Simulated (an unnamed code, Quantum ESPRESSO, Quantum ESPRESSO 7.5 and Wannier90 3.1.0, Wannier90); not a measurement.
## Ballistic channels from Wannier functions: straight chain of alternating In and Sb, spacing 2.83 Å

Aim: a Wannier model and the conductance steps that follow from it, for this wire: straight chain of alternating In and Sb, spacing 2.83 Å.

Program: Quantum ESPRESSO 7.5 and Wannier90 3.1.0. Level of theory: plane-wave DFT, PBEsol, GBRV ultrasoft pseudopotentials (cross-check by the unnamed code with PAW datasets). Results are calculated unless marked as measured.

## (1) Set-up

The cell holds 2 atoms: 1 In and 1 Sb. Its edges and angles: a = 8.000 Å, b = 8.000 Å, c = 5.651 Å, α = 90.0°, β = 90.0°, γ = 90.0°. Vacuum lies along a and b. The structure's axis is c.

## (2) Ground state

File scf.in:

```
&control
  prefix = 'scf'
  outdir = './out'
  pseudo_dir = './pseudo'
  calculation = 'scf'
  tprnfor = .true.
/
&system
  ibrav = 0
  nat = 2
  ntyp = 2
  ecutwfc = 34
  ecutrho = 170
  occupations = 'smearing'
  smearing = 'mv'
  degauss = 0.005
/
&electrons
  conv_thr = 1e-07
  mixing_beta = 0.4
  electron_maxstep = 120
  mixing_mode = 'local-TF'
/
ATOMIC_SPECIES
  In  114.8180  in_pbesol_v1.4.uspp.F.UPF
  Sb  121.7600  sb_pbesol_v1.4.uspp.F.UPF
CELL_PARAMETERS angstrom
  8.00000000000000 0.00000000000000 0.00000000000000
  0.00000000000000 8.00000000000000 0.00000000000000
  0.00000000000000 0.00000000000000 5.65140000000000
ATOMIC_POSITIONS crystal
  In  0.000000000000 0.000000000000 0.000000000000
  Sb  0.000000000000 0.000000000000 0.500000000000
K_POINTS automatic
  1 1 12 0 0 0
```

On the command line:

```console
$ OMP_NUM_THREADS=1 mpirun -n 2 pw.x -nk 1 -in scf.in > scf.out
```

The program printed:

```text
Program PWSCF v.7.5 starts
[citation notice left out]

     Parallel version (MPI & OpenMP), running on       2 processor cores
     Number of MPI processes:                 2
     Threads/MPI process:                     1

     MPI processes distributed on     1 nodes
[...]
Current dimensions of program PWSCF are:
     Max number of different atomic species (ntypx) = 10
     Max number of k-points (npk) =  40000
     Max angular momentum in pseudopotentials (lmaxx) =  4
     Message from routine setup:
     using ibrav=0 with symmetry is DISCOURAGED, use correct ibrav instead

     R & G space division:  proc/nbgrp/npool/nimage =       2
     Subspace diagonalization in iterative solution of the eigenvalue problem:
     a serial algorithm will be used

     Parallelization info
     --------------------
     sticks:   dense  smooth     PW     G-vecs:    dense   smooth      PW
     Min        1546    1234    336                45732    32704    4738
     Max        1547    1235    337                45733    32707    4739
     Sum        3093    2469    673                91465    65411    9477

     Using Slab Decomposition

     bravais-lattice index     =            0
     lattice parameter (alat)  =      15.1178  a.u.
     unit-cell volume          =    2440.8024 (a.u.)^3
     number of atoms/cell      =            2
     number of atomic types    =            2
     number of electrons       =        28.00
     number of Kohn-Sham states=           18
     kinetic-energy cutoff     =      34.0000  Ry
     charge density cutoff     =     170.0000  Ry
     scf convergence threshold =      1.0E-07
     mixing beta               =       0.4000
     number of iterations used =            8  local-TF  mixing
     Exchange-correlation= SLA  PW   PSX  PSC
                           (   1   4  10   8   0   0   0)

     celldm(1)=  15.117809  celldm(2)=   0.000000  celldm(3)=   0.000000
     celldm(4)=   0.000000  celldm(5)=   0.000000  celldm(6)=   0.000000

     crystal axes: (cart. coord. in units of alat)
               a(1) = (   1.000000   0.000000   0.000000 )
               a(2) = (   0.000000   1.000000   0.000000 )
               a(3) = (   0.000000   0.000000   0.706425 )

     reciprocal axes: (cart. coord. in units 2 pi/alat)
               b(1) = (  1.000000  0.000000  0.000000 )
               b(2) = (  0.000000  1.000000  0.000000 )
               b(3) = (  0.000000  0.000000  1.415578 )

     PseudoPot. # 1 for In read from file:
     ./pseudo/in_pbesol_v1.4.uspp.F.UPF
     Pseudo is Ultrasoft + core correction, Zval = 13.0
     Generated by new atomic code, or converted to UPF format
     Using radial grid of  889 points,  6 beta functions with:
                l(1) =   0
                l(2) =   0
                l(3) =   1
                l(4) =   1
                l(5) =   2
                l(6) =   2
     Q(r) pseudized with  6 coefficients,  rinner =    1.400   1.400   1.400
                                                       1.400   1.400

     PseudoPot. # 2 for Sb read from file:
     ./pseudo/sb_pbesol_v1.4.uspp.F.UPF
     Pseudo is Ultrasoft + core correction, Zval = 15.0
     Generated by new atomic code, or converted to UPF format
     Using radial grid of  891 points,  6 beta functions with:
                l(1) =   0
                l(2) =   0
                l(3) =   1
                l(4) =   1
                l(5) =   2
                l(6) =   2
     Q(r) pseudized with  8 coefficients,  rinner =    1.350   1.350   1.350
                                                       1.350   1.350

     atomic species   valence    mass     pseudopotential
     In               13.00   114.81800     In( 1.00)
     Sb               15.00   121.76000     Sb( 1.00)

     16 Sym. Ops., with inversion, found

   Cartesian axes

     site n.     atom                  positions (alat units)
         1        In     tau(   1) = (   0.0000000   0.0000000   0.0000000  )
         2        Sb     tau(   2) = (   0.0000000   0.0000000   0.3532125  )

     number of k points=     7  Marzari-Vanderbilt smearing, width (Ry)=  0.0050
                       cart. coord. in units 2pi/alat
        k(    1) = (   0.0000000   0.0000000   0.0000000), wk =   0.1666667
        k(    2) = (   0.0000000   0.0000000   0.1179649), wk =   0.3333333
        k(    3) = (   0.0000000   0.0000000   0.2359297), wk =   0.3333333
        k(    4) = (   0.0000000   0.0000000   0.3538946), wk =   0.3333333
        k(    5) = (   0.0000000   0.0000000   0.4718595), wk =   0.3333333
        k(    6) = (   0.0000000   0.0000000   0.5898244), wk =   0.3333333
        k(    7) = (   0.0000000   0.0000000  -0.7077892), wk =   0.1666667

     Dense  grid:    91465 G-vectors     FFT dimensions: (  64,  64,  45)

     Smooth grid:    65411 G-vectors     FFT dimensions: (  60,  60,  40)

     Estimated max dynamical RAM per process >     170.94 MB

     Estimated total dynamical RAM >     341.88 MB

     Initial potential from superposition of free atoms

     starting charge      25.5000, renormalised to      28.0000

     negative rho (up, down):  1.628E-03 0.000E+00
     Starting wfcs are   18 randomized atomic wfcs

     total cpu time spent up to now is        0.8 secs

     per-process dynamical memory:    39.8 Mb

     Self-consistent Calculation

     iteration #  1     ecut=    34.00 Ry     beta= 0.40
     Davidson diagonalization with overlap
     ethr =  1.00E-02,  avg # of iterations =  7.0

     negative rho (up, down):  9.200E-02 0.000E+00

     total cpu time spent up to now is        2.4 secs

     total energy              =    -318.37461033 Ry
     estimated scf accuracy    <       4.94118394 Ry

     iteration #  2     ecut=    34.00 Ry     beta= 0.40
[...]
negative rho (up, down):  2.841E-01 0.000E+00

[...]
total energy              =    -317.29308919 Ry
     estimated scf accuracy    <       2.33618541 Ry

     iteration #  3     ecut=    34.00 Ry     beta= 0.40
[...]
negative rho (up, down):  2.852E-01 0.000E+00

[...]
total energy              =    -317.58036443 Ry
     estimated scf accuracy    <       0.20758522 Ry

     iteration #  4     ecut=    34.00 Ry     beta= 0.40
[...]
negative rho (up, down):  2.431E-01 0.000E+00

[...]
total energy              =    -317.59684767 Ry
     estimated scf accuracy    <       0.03917141 Ry

     iteration #  5     ecut=    34.00 Ry     beta= 0.40
[...]
negative rho (up, down):  1.084E-01 0.000E+00

[...]
total energy              =    -317.58446592 Ry
     estimated scf accuracy    <       0.01877899 Ry

     iteration #  6     ecut=    34.00 Ry     beta= 0.40
[...]
negative rho (up, down):  2.328E-02 0.000E+00

[...]
total energy              =    -317.58135891 Ry
     estimated scf accuracy    <       0.00392831 Ry

     iteration #  7     ecut=    34.00 Ry     beta= 0.40
[...]
negative rho (up, down):  5.533E-03 0.000E+00

[...]
total energy              =    -317.58152367 Ry
     estimated scf accuracy    <       0.00047139 Ry

     iteration #  8     ecut=    34.00 Ry     beta= 0.40
[...]
negative rho (up, down):  2.623E-03 0.000E+00

[...]
total energy              =    -317.58149313 Ry
     estimated scf accuracy    <       0.00003212 Ry

     iteration #  9     ecut=    34.00 Ry     beta= 0.40
[...]
negative rho (up, down):  1.522E-03 0.000E+00

[...]
total energy              =    -317.58150207 Ry
     estimated scf accuracy    <       0.00000724 Ry

     iteration # 10     ecut=    34.00 Ry     beta= 0.40
[...]
negative rho (up, down):  1.665E-03 0.000E+00

[...]
total energy              =    -317.58150342 Ry
     estimated scf accuracy    <       0.00000274 Ry

     iteration # 11     ecut=    34.00 Ry     beta= 0.40
[...]
negative rho (up, down):  1.679E-03 0.000E+00

[...]
total energy              =    -317.58150436 Ry
     estimated scf accuracy    <       0.00000012 Ry

     iteration # 12     ecut=    34.00 Ry     beta= 0.40
[...]
negative rho (up, down):  1.617E-03 0.000E+00

[...]
End of self-consistent calculation

          k = 0.0000 0.0000 0.0000 (  8143 PWs)   bands (ev):

   -30.7116 -30.6493 -30.6493 -30.5591 -30.5587 -17.0419 -16.9510 -16.9510
   -16.9146 -16.9146 -10.9764  -5.1517  -4.8083  -3.0704  -3.0704   0.9843
     0.9939   0.9939

          k = 0.0000 0.0000 0.1180 (  8135 PWs)   bands (ev):

   -30.7111 -30.6493 -30.6493 -30.5589 -30.5587 -17.0408 -16.9510 -16.9510
   -16.9149 -16.9149 -10.9648  -5.7771  -4.0869  -3.0395  -3.0395   0.8471
     0.8471   1.0165

          k = 0.0000 0.0000 0.2359 (  8132 PWs)   bands (ev):

   -30.7105 -30.6491 -30.6491 -30.5591 -30.5586 -17.0379 -16.9511 -16.9510
   -16.9159 -16.9159 -10.9316  -6.4417  -3.1333  -2.9493  -2.9493   0.4901
     0.4901   1.1133

          k = 0.0000 0.0000 0.3539 (  8164 PWs)   bands (ev):

   -30.7098 -30.6495 -30.6495 -30.5593 -30.5586 -17.0338 -16.9511 -16.9510
   -16.9173 -16.9173 -10.8825  -6.9937  -2.8080  -2.8080  -2.0969   0.0580
     0.0580   1.2749

          k = 0.0000 0.0000 0.4719 (  8164 PWs)   bands (ev):

   -30.7088 -30.6494 -30.6494 -30.5594 -30.5588 -17.0297 -16.9511 -16.9510
   -16.9186 -16.9186 -10.8280  -7.4124  -2.6350  -2.6350  -0.9964  -0.3544
    -0.3544   1.5023

          k = 0.0000 0.0000 0.5898 (  8184 PWs)   bands (ev):

   -30.7082 -30.6495 -30.6495 -30.5593 -30.5591 -17.0267 -16.9511 -16.9510
   -16.9196 -16.9196 -10.7838  -7.6771  -2.4732  -2.4732  -0.6694  -0.6694
     0.1300   1.7969

[...]
the Fermi energy is    -2.4953 ev

!    total energy              =    -317.58150462 Ry
     estimated scf accuracy    <       0.00000005 Ry
     smearing contrib. (-TS)   =      -0.00019861 Ry
     internal energy E=F+TS    =    -317.58130600 Ry

     The total energy is F=E-TS. E is the sum of the following terms:
     one-electron contribution =    -373.22522116 Ry
     hartree contribution      =     193.44470059 Ry
     xc contribution           =     -80.64106056 Ry
     ewald contribution        =     -57.15972487 Ry

     convergence has been achieved in  12 iterations

     negative rho (up, down):  1.617E-03 0.000E+00

     Forces acting on atoms (cartesian axes, Ry/au):

     atom    1 type  1   force =     0.00000000    0.00000000    0.00000000
     atom    2 type  2   force =     0.00000000    0.00000000    0.00000000

     Total force =     0.000000     Total SCF correction =     0.000000

[...]
=------------------------------------------------------------------------------=
   JOB DONE.
=------------------------------------------------------------------------------=
```

Elapsed: 18 s, on 2 MPI ranks of Arm Neoverse V2, shared host; peak memory 0.35 GiB; 36 s of CPU time.

This step gave:

| Item | Value |
| --- | --- |
| free energy | -4320.9165 eV |
| Fermi energy | -2.495 eV |

The program's own clock; routines nest. Time by routine:

```tsv
routine	wall time (s)	calls
PWSCF	17.42	1
electrons	16.23	1
c_bands	6.36	12
cegterg	6.1	84
h_psi	4.89	357
fftw	4.68	9396
sum_band	4.49	12
vloc_psi	4.35	357
newd	3.37	13
mix_rho	1.92	12
ffts	0.97	1354
init_run	0.67	1
calbec	0.38	469
forces	0.37	1
```

The run needed 12 iterations to bring the estimated error under 1e-07 Ry.

## (3) Full uniform mesh without symmetry

Wannier90 needs the states on a whole uniform mesh, listed point by point, without symmetry.

nscf.in is the input of step 2 with these lines changed:

```diff
@@ -1,7 +1,6 @@
 &control
-  prefix = 'scf'
+  prefix = 'nscf'
   outdir = './out'
   pseudo_dir = './pseudo'
-  calculation = 'scf'
-  tprnfor = .true.
+  calculation = 'nscf'
 /
@@ -16,5 +15,8 @@
   degauss = 0.005
+  nosym = .true.
+  noinv = .true.
+  nbnd = 28
 /
 &electrons
-  conv_thr = 1e-07
+  conv_thr = 1e-09
   mixing_beta = 0.4
@@ -22,2 +24,3 @@
   mixing_mode = 'local-TF'
+  diago_full_acc = .true.
 /
@@ -33,3 +36,9 @@
   Sb  0.000000000000 0.000000000000 0.500000000000
-K_POINTS automatic
-  1 1 12 0 0 0
+K_POINTS crystal
+6
+  0.0000000000 0.0000000000 0.0000000000 0.1666666667
+  0.0000000000 0.0000000000 0.1666666667 0.1666666667
+  0.0000000000 0.0000000000 0.3333333333 0.1666666667
+  0.0000000000 0.0000000000 0.5000000000 0.1666666667
+  0.0000000000 0.0000000000 0.6666666667 0.1666666667
+  0.0000000000 0.0000000000 0.8333333333 0.1666666667
```

On the command line:

```console
$ cp -r out/scf.save out/nscf.save
$ cp out/scf.xml out/nscf.xml
$ OMP_NUM_THREADS=1 mpirun -n 2 pw.x -nk 1 -in nscf.in > nscf.out
```

The program printed:

```text
[banner, memory and clock lines left out]
Program PWSCF v.7.5 starts
[citation notice left out]

[...]
bravais-lattice index     =            0
     lattice parameter (alat)  =      15.1178  a.u.
     unit-cell volume          =    2440.8024 (a.u.)^3
     number of atoms/cell      =            2
     number of atomic types    =            2
     number of electrons       =        28.00
     number of Kohn-Sham states=           28
     kinetic-energy cutoff     =      34.0000  Ry
     charge density cutoff     =     170.0000  Ry
     Exchange-correlation= SLA  PW   PSX  PSC
                           (   1   4  10   8   0   0   0)

[...]
PseudoPot. # 1 for In read from file:
     ./pseudo/in_pbesol_v1.4.uspp.F.UPF
     Pseudo is Ultrasoft + core correction, Zval = 13.0
     Generated by new atomic code, or converted to UPF format
     Using radial grid of  889 points,  6 beta functions with:
                l(1) =   0
                l(2) =   0
                l(3) =   1
                l(4) =   1
                l(5) =   2
                l(6) =   2
     Q(r) pseudized with  6 coefficients,  rinner =    1.400   1.400   1.400
                                                       1.400   1.400

     PseudoPot. # 2 for Sb read from file:
     ./pseudo/sb_pbesol_v1.4.uspp.F.UPF
     Pseudo is Ultrasoft + core correction, Zval = 15.0
     Generated by new atomic code, or converted to UPF format
     Using radial grid of  891 points,  6 beta functions with:
                l(1) =   0
                l(2) =   0
                l(3) =   1
                l(4) =   1
                l(5) =   2
                l(6) =   2
     Q(r) pseudized with  8 coefficients,  rinner =    1.350   1.350   1.350
                                                       1.350   1.350

     atomic species   valence    mass     pseudopotential
     In               13.00   114.81800     In( 1.00)
     Sb               15.00   121.76000     Sb( 1.00)

     No symmetry found

[...]
number of k points=     6  Marzari-Vanderbilt smearing, width (Ry)=  0.0050
[...]
Dense  grid:    91465 G-vectors     FFT dimensions: (  64,  64,  45)

     Smooth grid:    65411 G-vectors     FFT dimensions: (  60,  60,  40)

     The potential is recalculated from file :
     ./out/nscf.save/charge-density

     negative rho (up, down):  1.617E-03 0.000E+00
     Starting wfcs are   18 randomized atomic wfcs +   10 random wfcs

     Band Structure Calculation
     Davidson diagonalization with overlap
     c_bands:  1 eigenvalues not converged
     c_bands:  1 eigenvalues not converged

     ethr =  3.57E-12,  avg # of iterations = 83.2

     End of band structure calculation

          k = 0.0000 0.0000 0.0000 (  8143 PWs)   bands (ev):

   -30.7125 -30.6502 -30.6502 -30.5599 -30.5595 -17.0405 -16.9497 -16.9496
   -16.9132 -16.9132 -10.9761  -5.1514  -4.8079  -3.0701  -3.0701   0.9830
     0.9941   0.9941   2.2874   3.4974   3.9169   3.9169   4.2762   4.2918
     4.2918   5.4521   5.7159   6.6841

          k = 0.0000 0.0000 0.2359 (  8132 PWs)   bands (ev):

   -30.7115 -30.6500 -30.6500 -30.5599 -30.5594 -17.0365 -16.9497 -16.9496
   -16.9145 -16.9145 -10.9313  -6.4413  -3.1329  -2.9490  -2.9490   0.4903
     0.4903   1.1119   2.4155   3.6214   4.0095   4.0095   4.1256   4.4394
     5.0257   5.0257   5.4887   6.6467

[...]
the Fermi energy is    -2.6023 ev
     (compare with:    -2.4953 eV, computed in scf)

[...]
```

It took 10 s on 2 MPI ranks; peak memory 0.18 GiB.

Numbers from this step:

```
Fermi energy : -2.602 eV
```

The program's own clock; routines nest. Time by routine:

```tsv
routine	wall time (s)	calls
PWSCF	9.77	1
electrons	9.17	1
c_bands	9.17	1
cegterg	8.9	26
h_psi	5.99	531
vloc_psi	5.32	531
fftw	4.83	9580
init_run	0.45	1
cdiaghg	0.32	505
h_psi:calbec	0.32	531
add_vuspsi	0.32	531
calbec	0.32	531
s_psi	0.3	531
newd	0.26	1
```

(Part 1 of 5 ends here.)

[Logs are printed without paths, hosts, clocks, repeated set-up lines and the standing remarks that a program may print on its own settings, such as how far it seeks lower states.]

[Hosts, paths, dates, database ids (printed as entryN), source tags and the programs' standing remarks are cut or masked in the printed files.]

[Maps of the electrostatic potential energy from the unnamed code leave out the sawtooth potential of an applied field or a dipole correction, so their vacuum need not be flat; planar profiles and work functions include it.]
